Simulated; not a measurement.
Stability checks on a candidate for Si3Ni2Pt

The cell was found from a structure generator's guess, not taken from experiment.

Level of theory: DFT PBE, scalar-relativistic, plane waves, PAW. The final run on the 12-atom cell used 420 eV, a Γ-centred 12×4×8 mesh, 0.10 eV smearing and no spin polarisation.

```
CELL_PARAMETERS angstrom
3.32138 0.00000 0.00000
0.00000 9.56807 0.00000
0.00000 0.00000 4.84277
ATOMIC_POSITIONS crystal
Si 0.50000 0.32313 0.84412
Si 0.50000 0.67687 0.84412
Si 0.50000 0.00000 0.83622
Si 0.00000 0.17687 0.15588
Si 0.00000 0.50000 0.16378
Si 0.00000 0.82313 0.15588
Ni 0.50000 0.33280 0.33354
Ni 0.50000 0.66720 0.33354
Ni 0.00000 0.16720 0.66646
Ni 0.00000 0.83280 0.66646
Pt 0.50000 0.00000 0.33615
Pt 0.00000 0.50000 0.66385
```

The zero of energy is the elements' standard structures at the same level; no fitted shifts are applied.

Question: These tests were run: energy against the elements; random kick, then relaxation without symmetry; phonons on a 2×1×2 q mesh. What do they show?

Answer:

| test | result |
| --- | --- |
| energy against the elements | −0.47 eV/atom |
| random kick, then relaxation without symmetry | returns |
| phonons on a 2×1×2 q mesh | no imaginary mode on the mesh |

It fails none of these tests. Other phases of the system weren't compared here, so this isn't yet thermodynamic stability.

These runs have no spin–orbit coupling, which can matter for Pt. Trial moments died out on the coarse mesh, so the last step has no spin; another magnetic start might hold. The kick test ran on a coarse mesh. The run for the phonons used a 12×4×8 k mesh and Fermi–Dirac smearing of 0.15 eV.

Wall time of the runs, where recorded: PBE single point (12 atoms), 20 s; PBE cell relaxation (2 runs, 12 atoms), 88 s to 2.3 min each; PBE phonon run, 35 min. They ran on 4 threads of Intel Xeon Platinum 8488C (Sapphire Rapids). Launch command: `dft run input.yaml --threads 4 --pin off --max-ram 8192MiB --backend cpu --events-out ev --progress --plain --runs-dir out`. The times give a sense of scale, and aren't a controlled comparison. The hosts were shared with other jobs. The program was a development build.
